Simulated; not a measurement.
## ZrTi5C6: balancing the decomposition

These are results of DFT PBE, scalar-relativistic, plane waves, PAW, not measurements. All cells share a 420 eV cutoff and Γ-centred k meshes spaced at most about 0.3 Å⁻¹ (about 0.25 or finer for metals, 2π included). No spin polarisation.

The zero of energy is the elements' standard structures at the same level; no fitted shifts are applied.

All energies are static (0 K, no zero-point motion). The reference form of C is held partly by dispersion forces, which this level lacks.

A trial structure of ZrTi5C6 (reached from: Zr and Ti ordered on rock salt sites; relaxed: space group Pmmm (No. 47), a = 3.113 Å, b = 4.411 Å, c = 9.340 Å) has a formation energy of -0.791 eV/atom. At its composition the lowest mixture among the elements and 10 reference phases computed alike (others may be missing) consists of these:

| phase | source | ΔE_f (eV/atom) |
| --- | --- | --- |
| TiC (Fm-3m) | textbook type | -0.831 |
| ZrC (Fm-3m) | textbook type | -0.858 |

Task: Write the balanced decomposition and find its energy per atom, per formula unit and per mole of formula units.

Result: Balancing Zr, Ti and C gives ZrTi5C6 → 5 TiC + ZrC. The left side holds 12 atoms, and the products take 10/12 (TiC) and 2/12 (ZrC) of them. The mixture therefore lies at 10/12 × (-0.831) + 2/12 × (-0.858) = -0.836 eV/atom. The reaction energy is -0.836 − (-0.791) = -0.045 eV/atom. Times 12 atoms that is -0.540 eV per ZrTi5C6, and times 96.485 it is -52 kJ per mole of ZrTi5C6. Decomposition is downhill, so the trial structure is unstable against this mixture.
